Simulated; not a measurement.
PaC in the rocksalt structure

The computed numbers are results of PBEsol, scalar-relativistic (collinear spin) in a plane-wave PAW code at 420 eV, Γ-centred 10×10×10 mesh, 0.05 eV Gaussian smearing. The datasets are the program's generated set soft_2.

```cif
data_structure
_symmetry_space_group_name_H-M 'Fm-3m'
_symmetry_Int_Tables_number 225
_cell_length_a 5.0357
_cell_length_b 5.0357
_cell_length_c 5.0357
_cell_angle_alpha 90.000
_cell_angle_beta 90.000
_cell_angle_gamma 90.000
_cell_volume 127.69
loop_
_atom_site_label
_atom_site_type_symbol
_atom_site_symmetry_multiplicity
_atom_site_Wyckoff_symbol
_atom_site_fract_x
_atom_site_fract_y
_atom_site_fract_z
_atom_site_occupancy
Pa1 Pa 4 b 0.50000 0.00000 0.00000 1
C1 C 4 a 0.00000 0.00000 0.00000 1
```

The start was a prototype's sites filled with these elements, not a measured cell.

Magnetic state: non-magnetic, site spin moments none.

Task: Which orbitals carry the states at the Fermi level, and how many states are there?

Result: Within 0.1 eV of it: Pa 5f 55 %, Pa 6d 24 %, C 2p 18 % (shares among the projected shells). The density of states at the Fermi level is about 1.7 states/eV per cell, averaged over 0.3 eV.

Density of states (tetrahedra, averaged over 0.4 eV; states/eV per cell of 2 atoms; energy in eV from the Fermi level; projections on Löwdin-orthogonalised atomic orbitals, summed over sites):

```tsv
E	total	Pa 5f up	Pa 5f down	C 2p	Pa 6d up	Pa 6d down
-4.85	0.1	0.0	0.0	0.0	0.0	0.0
-4.45	0.3	0.0	0.0	0.1	0.1	0.1
-4.05	0.7	0.0	0.0	0.3	0.1	0.1
-3.65	1.0	0.0	0.0	0.4	0.2	0.2
-3.25	1.2	0.1	0.1	0.5	0.2	0.2
-2.85	1.5	0.1	0.1	0.7	0.2	0.2
-2.45	1.8	0.1	0.1	0.9	0.3	0.3
-2.05	2.1	0.1	0.1	0.9	0.4	0.4
-1.65	2.7	0.3	0.3	1.1	0.4	0.4
-1.25	1.9	0.1	0.1	0.8	0.3	0.3
-0.85	1.6	0.2	0.2	0.6	0.2	0.2
-0.45	1.7	0.3	0.3	0.4	0.3	0.3
-0.05	1.7	0.5	0.5	0.3	0.2	0.2
0.35	1.5	0.5	0.5	0.2	0.1	0.1
0.75	2.3	1.0	1.0	0.0	0.1	0.1
1.15	7.6	3.4	3.4	0.0	0.3	0.3
1.55	5.1	2.4	2.4	0.1	0.1	0.1
1.95	9.6	4.4	4.4	0.1	0.3	0.3
2.35	3.6	1.6	1.6	0.2	0.1	0.1
2.75	1.2	0.5	0.5	0.1	0.1	0.1
3.15	0.7	0.2	0.2	0.1	0.1	0.1
3.55	0.6	0.1	0.1	0.1	0.1	0.1
3.95	1.0	0.2	0.2	0.2	0.2	0.2
```

With 17 valence electrons in the calculation's cell and no magnetic order, the bands, two electrons each, can't all be full or empty: band theory demands a metal. (Only strong correlation, outside this picture, could make a Mott insulator of it.)

No spin–orbit coupling, a notable omission for heavy elements. The starting moments died out; a magnetic state reached from other starts isn't excluded.

A run of the calculation behind this (2 atoms in its input, 2 SCF iterations) took 6.3 s on 4 threads (processor not recorded). The command was `dft run input.yaml --threads 4 --pin off --max-ram 4096MiB --backend cpu --events-out ev --progress --plain --runs-dir out`. The program was a development build.
